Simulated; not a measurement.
SrTe, one cell by several methods

```
Sr Te
1.0
     5.69337    0.00000    0.00000
    -2.84668    4.93060    0.00000
     0.00000    0.00000    6.65382
Sr Te
2 2
Direct
  0.33333 0.66667 0.93800
  0.66667 0.33333 0.43800
  0.33333 0.66667 0.43800
  0.66667 0.33333 0.93800
```

Atom numbers follow the list: Sr1, Sr2, Te3, Te4.

The structure comes from a relaxation in the same program, started in the wurtzite type, and has space group P6_3/mmc. Whether it is a known phase or the ground state wasn't checked. The relaxation left the symmetry of that type.

Spin–orbit coupling is left out, though it moves levels of the heavy atoms by tenths of an eV or more.

Methods: DFT, PBE, PAW with the program's default frozen-core files, scalar-relativistic; DFT, PBE, all-electron LAPW, scalar-relativistic.

For PAW: a Γ-centred 10×10×6 k mesh, Fermi–Dirac smearing of 0.05 eV, cutoff 420 eV, no spin polarisation. LAPW targets a basis error of 1 meV/atom. The runs share mesh, smearing and spin set-up. Plane-wave (PAW) pressures include the program's estimate of the Pulay term.

Stress and pressure are positive in compression.

Levels count from the top of the valence band.

PAW results:

| quantity | PAW |
| --- | --- |
| pressure (GPa) | 0.00 |
| band gap (eV) | 2.169 |
| highest filled level at Γ (eV) | 0.000 |
| lowest empty level at Γ (eV) | 2.272 |
| highest filled level at A (eV) | -1.174 |
| lowest empty level at A (eV) | 3.282 |
| highest filled level at M (eV) | -0.429 |
| lowest empty level at M (eV) | 2.670 |

Task: What does full-potential LAPW give for the same quantities?

Result: 
```csv
quantity,LAPW
pressure (GPa),0.00
band gap (eV),2.169
highest filled level at Γ (eV),0.000
lowest empty level at Γ (eV),2.271
highest filled level at A (eV),-1.174
lowest empty level at A (eV),3.282
highest filled level at M (eV),-0.429
lowest empty level at M (eV),2.670
```

Of two timed runs behind this (inputs of 4 atoms), the shorter took 35 s of wall time and the longer 55 s, on one thread of Intel Xeon 6975P-C (Granite Rapids). Launch command: `dft run input.yaml --threads 1 --pin off --max-ram 3072MiB --backend cpu --events-out ev --progress --plain --runs-dir out`. The hosts were shared with other jobs. The program was a development build.
